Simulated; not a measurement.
# BaThO3 (perovskite): other levels of theory at one geometry

Task: rerun one cell of BaThO3 (perovskite) with changes to the functional and spin–orbit coupling, and weigh what each level gives against its time.

Computed with an electronic-structure code (DFT at several levels, plane waves, PAW, unless a step's input says otherwise).

1 further run of the same task is left out (it didn't finish).

**1. The starting structure**

It takes space group Pm-3m (No. 221, cubic). Conventional cell: a = 4.593 Å, b = 4.593 Å, c = 4.593 Å, α = 90.00°, β = 90.00°, γ = 90.00°. Ba (site symmetry m-3m) has 12 O at 3.25 Å as nearest neighbours. Th (site symmetry m-3m) is surrounded by 6 O at 2.30 Å. O (site symmetry 4/mmm) has 2 Th at 2.30 Å and 4 Ba at 3.25 Å as nearest neighbours.

As a file:

```cif
data_structure
_symmetry_space_group_name_H-M 'P 1'
_symmetry_Int_Tables_number 1
_cell_length_a 4.5929
_cell_length_b 4.5929
_cell_length_c 4.5929
_cell_angle_alpha 90.000
_cell_angle_beta 90.000
_cell_angle_gamma 90.000
_cell_volume 96.88
loop_
_atom_site_label
_atom_site_type_symbol
_atom_site_fract_x
_atom_site_fract_y
_atom_site_fract_z
_atom_site_occupancy
Ba1 Ba 0.00000 0.00000 0.00000 1
Th1 Th 0.50000 0.50000 0.50000 1
O1 O 0.00000 0.50000 0.50000 1
O2 O 0.50000 0.50000 0.00000 1
O3 O 0.50000 0.00000 0.50000 1
```

An earlier run at PBE left this cell at 19.377 Å³/atom and 0.00 GPa (6×6×6 mesh), mesh gap 3.21 eV.

Levels to run: PBE+SOC; r²SCAN; PBEsol; LDA; HSE06. Hardware: 4 threads of AMD EPYC 9R45 (Zen 5), shared host.

**2. PBE+SOC**

Input file input.yaml:

```yaml
crystal:
  lattice:
    - [4.5928556442, 0.0, 0.0]
    - [0.0, 4.5928556442, 0.0]
    - [0.0, 0.0, 4.5928556442]
  atoms:
    - { symbol: Ba, position: [0.0, 0.0, 0.0] }
    - { symbol: Th, position: [0.5, 0.5, 0.5] }
    - { symbol: O, position: [0.0, 0.5, 0.5] }
    - { symbol: O, position: [0.5, 0.5, 0.0] }
    - { symbol: O, position: [0.5, 0.0, 0.5] }
basis:
  ecutwfc: 420
  ecutrho_ratio: 4
kpoints:
  mp_grid: { grid: [6, 6, 6] }
hamiltonian:
  xc: pbe
scf:
  occupations: { method: gaussian, width: 0.05 }
output:
  forces: true
  stress: true
  eigenvalues: true
  populations: true
  hubbard: { sites: [{ species: Th, l: f }] }
  dos: { projected: true, de: 0.02 }
  write_density: true
  write_potential: true
  elf: true
  volumetric_format: npy
magnetization:
  noncollinear: true
  spin_orbit: true
```

Launch:

```
$ dft run input.yaml --threads 4 --pin off --max-ram 8192MiB --backend cpu --events-out ev --progress --plain --runs-dir out
```

What it wrote, shortened:

```text
Warning: RAYON_NUM_THREADS=4 ignored (pool sized by the plan → 4); use --threads N
Th: projections on atomic orbitals take those of the free atom [Xe 4f14 5d10] 5f0 6s2 6p6 6d2 7s2, of charge +0.00 (hamiltonian.pseudopotentials.projection_atoms); the dataset's partial waves leave at most 4.1e-5 of an orbital's norm unspanned inside its sphere
[...]
Pseudopotentials: kind: paw_fr
Pseudopotential: Ba, paw_fr, valence charge 10, recommended cutoff 420 eV (normal), Ba.paw#standard-fr
Pseudopotential: Th, paw_fr, valence charge 12, recommended cutoff 420 eV (normal), Th.paw#standard-fr
Pseudopotential: O, paw_fr, valence charge 6, recommended cutoff 420 eV (normal), O.paw#standard-fr
Functional definition: PBE
[...]
non-collinear run that drives no moment, with spin-orbit: no starting moment large enough to seed its density (crystal.atoms[].spin), no starting occupations that ask for one, no magnetisation constraint and no magnetic field, so the semilocal B_xc is pinned to zero
Crystal: 5 atoms, lattice volume = 96.883 Å³
Basis set: ecut = 420 eV, 1863 PW (Γ), exchange–correlation on 64×64×64 points (8 copies of the dense FFT grid, shifted against one another)
Bands: 50, of which v1, the nominal top of the filled ones, is band 40 counted from 1 (39 counted from 0)
Symmetry: 48 space group operations + 48 with time reversal
Magnetic group: BNS 221.93 (UNI 1595), of the structure as read, at distance tolerance 4.6e-5 Å
k-points: 20 of 216
[...]
  site 2: m = (+0.0000, +0.0000, +0.0000) μB, |m| = 0.0000 μB  (R = 0.95 Å)
  site 3: m = (+0.0000, +0.0000, +0.0000) μB, |m| = 0.0000 μB  (R = 0.95 Å)
  site 4: m = (+0.0000, +0.0000, +0.0000) μB, |m| = 0.0000 μB  (R = 0.95 Å)
Free energy (F): -20972.454111 eV
[...]
E sigma→0 (E₀):  -20972.454111 eV
Fermi energy:    10.871693 eV
[...]
--- Forces (eV/Å), atoms counted from 1 ---
  atom   1  Ba    -0.00000000    -0.00000000     0.00000000
  atom   2  Th     0.00000000     0.00000000    -0.00000000
  atom   3  O      0.00000000     0.00000000    -0.00000000
  atom   4  O      0.00000000    -0.00000000     0.00000000
  atom   5  O      0.00000000    -0.00000000    -0.00000000
[...]
--- Stress (GPa, compression-positive) ---
       -0.195950      -0.000000       0.000000
        0.000000      -0.195950       0.000000
        0.000000       0.000000      -0.195950
  P = ⅓ Tr σ = -0.1959 GPa (-1.959 kbar)
--- Band table (eV; the first three rows and the last of 20) ---
[...]
--- Löwdin populations: 5 sites ---
  site symbol       q [e]
     0     Ba      8.1821
     1     Th     11.3333
     2      O      6.7244
     3      O      6.7244
     4      O      6.7244
  spilling = 0.007787 (of n_electrons = 40.000000)
--- Occupation matrices: 1 shell (Löwdin-built; ε = 2.00e-2, provisional) ---
  Th1 f_5F: site group Oh (m-3m)
  Th1 f_5F spinor Tr n = 0.8506  λ = 0.002 0.002 0.042 0.042 0.042 0.042 0.042 0.042 0.090 0.090 0.104 0.104 0.104 0.104  [2× xyz 1.00 (A2u 1.00) E5/2u(1.00) | 6× z(x2-y2) 0.33 (T2u 1.00) G3/2u(0.67) | 6× z3 0.33 (T1u 1.00) G3/2u(0.67)]
  Tr n, λ and their labels are of the run-group-symmetrised matrices; stabiliser: 96 of 96 elements of G0×{1,Θ} (closed), max defect 5.4e-16 at τ = 4.2e-3
```

It took 2.5 s on 4 threads of AMD EPYC 9R45 (Zen 5), shared host; peak memory 0.89 GiB.

This gives: volume 19.377 Å³/atom, pressure -0.20 GPa, gap on the mesh 2.70 eV.

Counts of states by energy window, in eV from the valence-band top:

| from | to | total | O 2p | Th 6d |
| --- | --- | --- | --- | --- |
| -7 | -6 | 0.00 | 0.00 | 0.00 |
| -6 | -5 | 0.00 | 0.00 | 0.00 |
| -5 | -4 | 0.00 | 0.00 | 0.00 |
| -4 | -3 | 4.39 | 3.15 | 0.88 |
| -3 | -2 | 7.59 | 6.16 | 0.60 |
| -2 | -1 | 4.61 | 4.03 | 0.06 |
| -1 | 0 | 1.41 | 1.04 | 0.03 |
| 0 | 1 | 0.00 | 0.00 | 0.00 |
| 1 | 2 | 0.00 | 0.00 | 0.00 |

The projection uses the shells of the potentials' files: it has no valence p orbitals on Ba, nor d on Ba, so such weight is missing from the shares.

How the shells are filled (orbitals counted by the eigenvalues of the occupation matrices):

| shell | channel | electrons | over 0.8 | 0.2 to 0.8 | under 0.2 |
| --- | --- | --- | --- | --- | --- |
| Th 5f (atom 2) | both spins | 0.85 | 0 | 0 | 14 |

Density in a lattice plane of the grid's cell (edges 4.59 and 4.59 Å, at 0.500 of the third edge), which holds Th and O.

Ten even steps from '0' (0.01 e/Å³) to '9' (7.20 e/Å³):
```
000000001247874210000000
000000000124442100000000
000000000011211000000000
000000000000000000000000
000000000000000000000000
000000000011111000000000
111000001112221110000011
442100001221112210000124
874210011211111211001247
996310011111011111001369
874210011211111211001247
442100001221112210000124
111000001112221110000011
000000000011111000000000
000000000000000000000000
000000000000000000000000
000000000011211000000000
000000000124442100000000
000000001247874210000000
000000001368986310000000
```
Columns run along the first of these edges and rows up along the second, over one cell in 24 and 20 even steps from the bottom left corner. Atoms in the plane (fractional): Th at (0.50, 0.50), O at (0.00, 0.50), O at (0.50, 0.00).

ELF in the same plane.

Ten even steps from '0' (0.00) to '9' (0.82):
```
000013579997679997531000
000002468999999986420000
110001245788888754210001
322100012344544321000122
655310011234443211001355
887531124677777642113578
999852258998889985225899
999963369985458996336999
679973478741014787437997
469974478620002687447996
679973478741014787437997
999963369985458996336999
999852258998889985225899
887531124677777642113578
655310011234443211001355
322100012344544321000122
110001245788888754210001
000002468999999986420000
000013579997679997531000
000013689985458998631000
```
Columns run along the first of these edges and rows up along the second, over one cell in 24 and 20 even steps from the bottom left corner. Atoms in the plane (fractional): Th at (0.50, 0.50), O at (0.00, 0.50), O at (0.50, 0.00).

Both are smooth fields of the valence electrons: close to the nuclei they are not physical.

Maxima of ELF outside the ion cores: 0.83 in the shell around O, 0.6 Å from O.

**3. r²SCAN**

Changes to input.yaml since step 2:

```diff
@@ -12,3 +12,3 @@
 basis:
-  ecutwfc: 420
+  ecutwfc: 500
   ecutrho_ratio: 4
@@ -17,3 +17,3 @@
 hamiltonian:
-  xc: pbe
+  xc: r2scan
 scf:
@@ -26,3 +26,2 @@
   hubbard: { sites: [{ species: Th, l: f }] }
-  dos: { projected: true, de: 0.02 }
   write_density: true
@@ -31,4 +30 @@
   volumetric_format: npy
-magnetization:
-  noncollinear: true
-  spin_orbit: true
```

Launch:

```
$ dft run input.yaml --threads 4 --pin off --max-ram 8192MiB --backend cpu --events-out ev --progress --plain --runs-dir out
```

What it wrote:

```text
Warning: RAYON_NUM_THREADS=4 ignored (pool sized by the plan → 4); use --threads N
Th: projections on atomic orbitals take those of the free atom [Xe 4f14 5d10] 5f0 6s2 6p6 6d2 7s2, of charge +0.00 (hamiltonian.pseudopotentials.projection_atoms); the dataset's partial waves leave at most 9.8e-5 of an orbital's norm unspanned inside its sphere
Engine: dft, x86_64-unknown-linux-gnu
Pseudopotentials: kind: paw
Pseudopotential: Ba, paw, valence charge 10, recommended cutoff 500 eV (meta_gga), Ba.paw
Pseudopotential: Th, paw, valence charge 12, recommended cutoff 500 eV (meta_gga), Th.paw
Pseudopotential: O, paw, valence charge 6, recommended cutoff 500 eV (meta_gga), O.paw
Functional definition: r2SCAN
  parameter k0 = 0.174
  parameter k1 = 0.065
  parameter a1 = 4.9479
  exchange = r2scan_x(k0 = k0, k1 = k1, a1 = a1)
  correlation = r2scan_c
Crystal: 5 atoms, lattice volume = 96.883 Å³
Basis set: ecut = 500 eV, 2517 PW (Γ), exchange–correlation on 144×144×144 points (64 copies of the dense FFT grid, shifted against one another)
Bands: 25, of which v1, the nominal top of the filled ones, is band 20 counted from 1 (19 counted from 0)
Symmetry: 48 space group operations
Space group: Pm-3m (ITA 221), of the structure as read, at distance tolerance 4.6e-5 Å
k-points: 20 of 216
Non-local potential: Ba, projectors of the file, l = 0: 3, l = 1: 2, l = 2: 2, l = 3: 2
Non-local potential: Th, projectors of the file, l = 0: 3, l = 1: 2, l = 2: 2, l = 3: 3
Non-local potential: O, projectors of the file, l = 0: 2, l = 1: 2, l = 2: 1
PAW form: soft (Blöchl's): semilocal exchange-correlation on the pseudo side does not see the compensation charge
PAW frozen core: Ba, regenerated for the run's functional (the file was generated under x = pbe(κ = 0.804, μ = 0.2195149727645171), c = pbe(β = 0.06672455060314922))
PAW frozen core: Th, regenerated for the run's functional (the file was generated under x = pbe(κ = 0.804, μ = 0.2195149727645171), c = pbe(β = 0.06672455060314922))
PAW frozen core: O, regenerated for the run's functional (the file was generated under x = pbe(κ = 0.804, μ = 0.2195149727645171), c = pbe(β = 0.06672455060314922))
PAW one-centre angular grid: Ba, 302 points (default); XC on 160 Gauss nodes
PAW one-centre angular grid: Th, 974 points (default); XC on 160 Gauss nodes
PAW one-centre angular grid: O, 302 points (default); XC on 160 Gauss nodes
Initial density: superposition of atomic densities (neutral atoms: chi_scale 0, normalization atom), corrected by the library's trained network
Initial wavefunctions: pseudopotential atomic-orbital guess
Functional: x = r2scan, c = r2scan; τ floored in thin density (d = 2e-4 eV/Å³)
SCF iter   1: F=—  HF=-20924.474330 eV  |F-HF|=—  |Δ(HF+E_count)|=         —  Δρ=1.03e-2  dr2=1.57e-1  dr2_τ=1.93e-1  ethr=1.77e-3  ⟨swp⟩=7.9  Hψ=2856  notcnv=0
preconditioner: auto → Resta (q_TF=auto, 2.354 Å⁻¹)  ε∞=3.7  [insulator: Δε(μ)=3.834 eV  Ē_g=13.759 eV  σ=0.050 eV  W_gap=1.00  n_scr=18 (ndim 8)  ℏωp=22.6 eV  f_vac=0.004  D(μ)=0.00/eV (n_scr^D=0)  ε∞_Penn≈3.7]
SCF iter   2: F=—  HF=-20924.596798 eV  |F-HF|=—  |Δ(HF+E_count)|=   1.22e-1  Δρ=5.97e-3  dr2=1.44e-2  dr2_τ=7.15e-3  ethr=3.92e-4  ⟨swp⟩=3.0  Hψ=1118  notcnv=0  defer=20
SCF iter   3: F=—  HF=-20924.594609 eV  |F-HF|=—  |Δ(HF+E_count)|=   2.19e-3  Δρ=2.17e-3  dr2=3.88e-3  dr2_τ=3.14e-4  ethr=3.61e-5  ⟨swp⟩=2.2  Hψ=810  notcnv=0  defer=20
SCF iter   4: F=—  HF=-20924.593972 eV  |F-HF|=—  |Δ(HF+E_count)|=   6.37e-4  Δρ=6.72e-4  dr2=2.73e-4  dr2_τ=2.64e-5  ethr=9.71e-6  ⟨swp⟩=2.5  Hψ=839  notcnv=0  defer=20
SCF iter   5: F=—  HF=-20924.593986 eV  |F-HF|=—  |Δ(HF+E_count)|=   1.39e-5  Δρ=1.07e-4  dr2=9.24e-6  dr2_τ=6.54e-7  ethr=6.83e-7  ⟨swp⟩=2.5  Hψ=886  notcnv=0  defer=20
SCF iter   6: F=—  HF=-20924.593993 eV  |F-HF|=—  |Δ(HF+E_count)|=   7.02e-6  Δρ=1.06e-5  dr2=7.71e-8  dr2_τ=1.19e-8  ethr=2.50e-10  ⟨swp⟩=14.6  Hψ=4716  notcnv=0
SCF iter   7: F=-20924.593993 eV  HF=-20924.593993 eV  |F-HF|=1.36e-9  |Δ(HF+E_count)|=   9.13e-8  Δρ=1.56e-6  dr2=3.01e-9  dr2_τ=1.01e-10  ethr=1.93e-10  ⟨swp⟩=6.7  Hψ=3400  notcnv=0
SCF 1 converged in 7 iterations: F = -20924.593993 eV  dr2 = 3.01e-9
SCF converged after 7 iterations
Free energy (F): -20924.593993 eV
Harris-Foulkes:  -20924.593993 eV  (|F-HF|=1.36e-9)
Internal energy: -20924.593993 eV  (E = F + TS)
E sigma→0 (E₀):  -20924.593993 eV
Fermi energy:    10.636674 eV
--- Per-component energies (eV) ---
  E_band       = -79.146900
  E_kinetic    = 925.929646
  E_local      = -1830.163447  (includes V_loc(G=0)·N_el)
  E_nonlocal   = 354.621335
  E_hartree    = 642.490963
  E_xc         = -753.627439
  E_vxc        = -665.562530  (∫ρ·V_xc dr)
  E_paw        = -17805.688184  (= ΣΔE_a)
  E_vpaw       = -187.500930  (= ΣTr[D̂ρ^β])
  E_aug_tail   = 0.002933  (compensation charges beyond the density's cutoff)
  E_vtau       = 38.542774  (kinetic-family band-sum trace: ∫τ·v_τ [+ j·A + Jᵃ·Aᵃ] dr)
  E_ewald      = -2458.282194
  E_core_change = 0.122392  (= ΣΔE_core)
  E_smearing   = -0.000000  (= −TS)
  E_closure    = 0.000000  (closes the sum)
  Σ components = -20924.593993   (vs F -20924.593993, Δ=0.00e0)
--- Forces (eV/Å), atoms counted from 1 ---
  atom   1  Ba    -0.00000000    -0.00000000     0.00000000
  atom   2  Th     0.00000000    -0.00000000     0.00000000
  atom   3  O      0.00000000     0.00000000     0.00000000
  atom   4  O      0.00000000     0.00000000     0.00000000
  atom   5  O      0.00000000    -0.00000000     0.00000000
  max |Σ_I F_I| component: 8.30e-29 eV/Å
--- Stress (GPa, compression-positive) ---
       -1.407936      -0.000000       0.000000
        0.000000      -1.407936       0.000000
        0.000000       0.000000      -1.407936
  P = ⅓ Tr σ = -1.4079 GPa (-14.079 kbar)
--- Band table (eV; the first three rows and the last of 20) ---
  k-point 0: bands = ["-28.2686", "-19.0804", "-8.5439", "-8.5439", "-8.3534", "-6.6024", "-6.6024", "-6.6024", "-3.7220", "-3.7220", "-3.7220", "7.0843", "7.0843", "7.0843", "7.1058", "7.1058", "7.1058", "8.7673", "8.7673", "8.7673", "12.5057", "12.5057", "12.6179", "13.0205", "13.0205"]
  k-point 1: bands = ["-28.2652", "-19.0780", "-9.1288", "-8.5417", "-8.4321", "-6.5888", "-6.5888", "-5.6552", "-3.7277", "-3.7277", "-3.7098", "6.8902", "6.9682", "6.9863", "6.9863", "7.0448", "7.0448", "8.0896", "8.7201", "8.7201", "12.8074", "12.8115", "13.1342", "13.1441", "13.3994"]
  k-point 2: bands = ["-28.2583", "-19.0734", "-9.8429", "-8.5374", "-8.4816", "-6.5612", "-6.5612", "-4.2264", "-3.7396", "-3.7396", "-3.6748", "6.1745", "6.7581", "6.8205", "6.8205", "6.9090", "6.9090", "7.0484", "8.6404", "8.6404", "13.4440", "13.4458", "13.4583", "14.2779", "14.2779"]
  k-point 19: bands = ["-28.2276", "-19.0490", "-10.0944", "-10.0944", "-10.0944", "-3.9403", "-3.9403", "-3.9403", "-3.3985", "-3.3985", "-3.3985", "5.2489", "5.2489", "5.8456", "5.8456", "5.8456", "6.1592", "8.0259", "8.0259", "8.0259", "13.3195", "13.3195", "13.3195", "14.2476", "14.9890"]
--- Löwdin populations: 5 sites ---
  site symbol       q [e]
     0     Ba      8.1680
     1     Th     11.2400
     2      O      6.7638
     3      O      6.7638
     4      O      6.7638
  spilling = 0.007519 (of n_electrons = 40.000000)
--- Occupation matrices: 1 shell (Löwdin-built; ε = 2.00e-2, provisional) ---
  Th1 f_5F: site group Oh (m-3m)
  Th1 f_5F -      Tr n = 0.4132  λ = 0.002 0.041 0.041 0.041 0.097 0.097 0.097  [xyz 1.00 (A2u 1.00) A2u(1.00) | 3× z(x2-y2) 0.33 (T2u 1.00) T2u(1.00) | 3× z3 0.33 (T1u 1.00) T1u(1.00)]
  Tr n, λ and their labels are of the run-group-symmetrised matrices; stabiliser: 96 of 96 elements of G0×{1,Θ} (closed), max defect 4.2e-16 at τ = 4.2e-3
```

Wall time 1.2 s (4 threads of AMD EPYC 9R45 (Zen 5), shared host); peak memory 0.73 GiB.

In short: volume 19.377 Å³/atom, pressure -1.41 GPa, mesh gap 3.74 eV.

Density in a lattice plane of the grid's cell (edges 4.59 and 4.59 Å, at 0.500 of the third edge), which holds Th and O.

Ten even steps from ' ' (0.01 e/Å³) to '@' (7.14 e/Å³):
```
                ..::++##%%##++::..              
                  ..::==++==::..                
                    ....::....                  
                                                
                                                
                    ..........                  
......          ......::::::......          ....
====::..      ....::::......::::....      ..::==
%%##++::..    ....::..........::....    ..::++##
@@@@**--..    ........      ........    ..--**@@
%%##++::..    ....::..........::....    ..::++##
====::..      ....::::......::::....      ..::==
......          ......::::::......          ....
                    ..........                  
                                                
                                                
                    ....::....                  
                  ..::==++==::..                
                ..::++##%%##++::..              
                ..--**%%@@%%**--..              
```
Columns run along the first of these edges and rows up along the second, over one cell in 24 and 20 even steps from the bottom left corner. Atoms in the plane (fractional): Th at (0.50, 0.50), O at (0.00, 0.50), O at (0.50, 0.00).

ELF in the same plane.

Ten even steps from '0' (0.00) to '9' (0.82):
```
000013689997679998631000
000002468999999986420000
110001245788888754210001
332100012344444321000123
665310011234443211001356
887631125677777652113678
999852258999899985225899
999963369985458996336999
679973478741014787437997
469984478620002687448996
679973478741014787437997
999963369985458996336999
999852258999899985225899
887631125677777652113678
665310011234443211001356
332100012344444321000123
110001245788888754210001
000002468999999986420000
000013689997679998631000
000014689985458998641000
```
Columns run along the first of these edges and rows up along the second, over one cell in 24 and 20 even steps from the bottom left corner. Atoms in the plane (fractional): Th at (0.50, 0.50), O at (0.00, 0.50), O at (0.50, 0.00).

Both are smooth fields of the valence electrons: close to the nuclei they are not physical.

The highest ELF values outside the cores: 0.83 in the shell around O, 0.6 Å from O.

**4. PBEsol**

Changes to input.yaml since step 3:

```diff
@@ -12,3 +12,3 @@
 basis:
-  ecutwfc: 500
+  ecutwfc: 420
   ecutrho_ratio: 4
@@ -17,3 +17,3 @@
 hamiltonian:
-  xc: r2scan
+  xc: pbesol
 scf:
@@ -26,5 +26 @@
   hubbard: { sites: [{ species: Th, l: f }] }
-  write_density: true
-  write_potential: true
-  elf: true
-  volumetric_format: npy
```

Launch:

```
$ dft run input.yaml --threads 4 --pin off --max-ram 8192MiB --backend cpu --events-out ev --progress --plain --runs-dir out
```

What it wrote, shortened:

```text
Warning: RAYON_NUM_THREADS=4 ignored (pool sized by the plan → 4); use --threads N
Th: projections on atomic orbitals take those of the free atom [Xe 4f14 5d10] 5f0 6s2 6p6 6d2 7s2, of charge +0.00 (hamiltonian.pseudopotentials.projection_atoms); the dataset's partial waves leave at most 9.8e-5 of an orbital's norm unspanned inside its sphere
[...]
[... 1 set-up line as earlier in the session ...]
Pseudopotential: Ba, paw, valence charge 10, recommended cutoff 420 eV (normal), Ba.paw
Pseudopotential: Th, paw, valence charge 12, recommended cutoff 420 eV (normal), Th.paw
Pseudopotential: O, paw, valence charge 6, recommended cutoff 420 eV (normal), O.paw
Functional definition: PBEsol
[...]
Crystal: 5 atoms, lattice volume = 96.883 Å³
Basis set: ecut = 420 eV, 1863 PW (Γ), exchange–correlation on 64×64×64 points (8 copies of the dense FFT grid, shifted against one another)
[...]
  atom   5  O      0.00000000    -0.00000000     0.00000000
[...]
--- Stress (GPa, compression-positive) ---
       -3.666713       0.000000      -0.000000
        0.000000      -3.666713       0.000000
        0.000000       0.000000      -3.666713
  P = ⅓ Tr σ = -3.6667 GPa (-36.667 kbar)
--- Band table (eV; the first three rows and the last of 20) ---
[... band rows left out ...]
[...]
--- Löwdin populations: 5 sites ---
  site symbol       q [e]
     0     Ba      8.1879
     1     Th     11.4009
     2      O      6.6976
     3      O      6.6976
     4      O      6.6976
  spilling = 0.007958 (of n_electrons = 40.000000)
--- Occupation matrices: 1 shell (Löwdin-built; ε = 2.00e-2, provisional) ---
  Th1 f_5F: site group Oh (m-3m)
  Th1 f_5F -      Tr n = 0.4347  λ = 0.002 0.043 0.043 0.043 0.101 0.101 0.101  [xyz 1.00 (A2u 1.00) A2u(1.00) | 3× z(x2-y2) 0.33 (T2u 1.00) T2u(1.00) | 3× z3 0.33 (T1u 1.00) T1u(1.00)]
  Tr n, λ and their labels are of the run-group-symmetrised matrices; stabiliser: 96 of 96 elements of G0×{1,Θ} (closed), max defect 4.4e-16 at τ = 4.2e-3
```

It took 0.54 s on 4 threads of AMD EPYC 9R45 (Zen 5), shared host; peak memory 0.52 GiB.

Read off: volume 19.377 Å³/atom, pressure -3.67 GPa, gap on the mesh 3.04 eV.

(Part 1 of 2 ends here.)
